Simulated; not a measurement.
Theory: DFT PBE, scalar-relativistic, plane waves, PAW. All cells share a 420 eV cutoff and Γ-centred k meshes spaced at most about 0.3 Å⁻¹ (about 0.25 or finer for metals, 2π included). No spin polarisation.

These are static total energies at zero pressure.

Problem. Which of these relaxed structures of Be2B3 is the lowest in energy?
1.

```xyz
5
Lattice="2.0780 -3.2406 0.0000 2.0780 3.2406 0.0000 0.0000 0.0000 2.8399" Properties=species:S:1:pos:R:3 pbc="T T T"
Be    2.0780   -1.4905    1.4200
Be    2.0780    1.4905    1.4200
B     2.0780    0.0000    0.0000
B     3.2716    0.0000    1.4200
B     0.8844    0.0000    1.4200
```

2.

```xyz
10
Lattice="2.9702 0.0000 0.0000 0.0000 5.8748 0.0000 0.0000 0.0000 4.2783" Properties=species:S:1:pos:R:3 pbc="T T T"
Be    1.4851    0.0000    2.8493
Be    1.4851    2.9374    2.9222
Be    0.0000    4.2606    1.3824
Be    0.0000    1.6142    1.3824
B     1.4851    1.4706    4.2780
B     1.4851    4.4042    4.2780
B     1.4851    0.0000    0.8951
B     1.4851    2.9374    0.8926
B     0.0000    1.2361    3.3943
B     0.0000    4.6387    3.3943
```

Solution. 1. The other, cell 2, lies 39 meV/atom higher. Forms: cell 1 Cmmm; cell 2 Pmm2. Counting B atoms around Be (those within 1.25 times the shortest such distance or 1.15 times the sum of covalent radii, 1.27 where that leaves under three; a plus sign parts nearer from farther groups; a slash parts the counts of unlike sites): cell 1 has Be 6; cell 2 has Be 3+5/5+3/7+1. Cell 1 and cell 2 both hold B–B nets. Origin: cell 1, invented; cell 2, invented, then shaken at random and relaxed again. The lowest form computed isn't among them: it has space group C2/m (No. 12), 7.7 Å³/atom and lies 235 meV/atom below the best shown. Even the lowest of the cells shown lies +0.26 eV/atom against the elements.

Cells relaxed within their symmetry can be saddle points. Some types were kept out of the candidates beforehand, so the set may lack a known form.
